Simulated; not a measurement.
Computed with DFT PBE, scalar-relativistic, plane waves, PAW. All cells share a 420 eV cutoff and Γ-centred k meshes spaced at most about 0.3 Å⁻¹ (about 0.25 or finer for metals, 2π included). No spin polarisation.

Temperature and zero-point effects are left out.

Two relaxed structures of Sb3Br:

A.

```xyz
4
Lattice="4.7776 0.0000 0.0000 0.0000 4.7776 0.0000 0.0000 0.0000 4.7776" Properties=species:S:1:pos:R:3 pbc="T T T"
Sb    0.0000    2.3888    2.3888
Sb    2.3888    0.0000    2.3888
Sb    2.3888    2.3888    0.0000
Br    0.0000    0.0000    0.0000
```

B.

```xyz
8
Lattice="10.0619 0.0000 0.0000 -5.0309 8.7138 0.0000 0.0000 0.0000 5.9007" Properties=species:S:1:pos:R:3 pbc="T T T"
Sb    5.0309    0.0000    1.6522
Sb   -2.5155    4.3569    1.6522
Sb    2.5155    4.3569    1.6522
Sb    5.0309    0.0000    4.2485
Sb   -2.5155    4.3569    4.2485
Sb    2.5155    4.3569    4.2485
Br    5.0309    2.9046    0.0000
Br    0.0000    5.8092    0.0000
```

**Question.** Which form is favoured at zero pressure, and by what margin per atom?

**Answer.** A is lower, by 275 meV/atom. A has space group Pm-3m (No. 221), 27.3 Å³/atom and no gap on its mesh; B has space group P6/mmm (No. 191), 64.7 Å³/atom and no gap. Counting Sb atoms around Br (those within 1.25 times the shortest such distance or 1.15 times the sum of covalent radii; the shortest distance is added where it is long for a bond), A has Br 12 from 3.4 Å and B has Br 6 from 3.3 Å. B holds Sb–Sb pairs (shortest 2.60 Å); in A the shortest Sb–Sb distance is 3.38 Å, near bonding range too. The denser one is the lower, and pressure would at first widen the difference. Even the lower one lies +0.37 eV/atom against the reference forms of the elements (uncorrected), so neither is stable at this level. Both come from invented guesses. The lowest form computed isn't among them: it has the BiF3 (D0_3) type, space group Fm-3m (No. 225), 26.8 Å³/atom and lies 207 meV/atom below the best shown.

Spin–orbit coupling, which can matter for Sb, is left out. Cells relaxed within their symmetry can be saddle points. Some types were kept out of the candidates beforehand, so the set may lack a known form.
